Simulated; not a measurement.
# TaTi₃Si₈: stable or not

The structure comes from a generated guess, relaxed at this level; another structure or a mixture of phases may lie lower.

These are results of DFT PBE, scalar-relativistic, plane waves, PAW, not measurements. Settings of the last relaxation (12-atom cell): 420 eV, 6×6×8 k points, Gaussian smearing of 0.10 eV, no spin polarisation.

Space group C222 (No. 21). a = 8.287 Å, b = 8.586 Å, c = 4.818 Å, α = 90.00°, β = 90.00°, γ = 90.00°
```
atom  site  symmetry       x       y       z
  Ti    2b       222  0.5000  0.0000  0.0000
  Ti    4k       ..2  0.2500  0.2500  0.2527
  Ta    2d       222  0.0000  0.0000  0.5000
  Si    4e       2.. 0.8359  0.0000  0.0000
  Si    4f       2.. 0.3390  0.0000  0.5000
  Si    8l         1  0.4096  0.7518  0.2454
```

Energies over the elements count from the elements' standard structures at the same level, with no fitted energy shifts.

Task: These tests were run: energy against the elements; phonons on a 1×1×2 q mesh; elastic tensor. What do they show?

Result:

```json
{"test": "energy against the elements", "result": "−0.55 eV/atom"}
{"test": "phonons on a 1×1×2 q mesh", "result": "no imaginary mode on the mesh"}
{"test": "elastic tensor", "result": "least eigenvalue 84 GPa"}
```

It fails none of these tests. Whether a mixture of other phases lies lower isn't tested here.

Spin–orbit coupling, which can matter for Ta, is left out. The run for the phonons used a 6×6×8 k mesh and Fermi–Dirac smearing of 0.15 eV. The run for the elastic tensor used a 6×6×8 k mesh and Fermi–Dirac smearing of 0.15 eV.

Wall time of the runs, where recorded: PBE single point (2 runs, 12 atoms), 6.3 to 27 s each; PBE cell relaxation (2 runs, 12 atoms), 42 s to 1.8 min each; PBE phonon run, 22 min; PBE elastic-constant run (12 atoms), 32 min. They ran on 4 threads of Intel Xeon at 2.7 GHz. The times give a sense of scale, and aren't a controlled comparison. The hosts were shared with other jobs. The program was a development build.
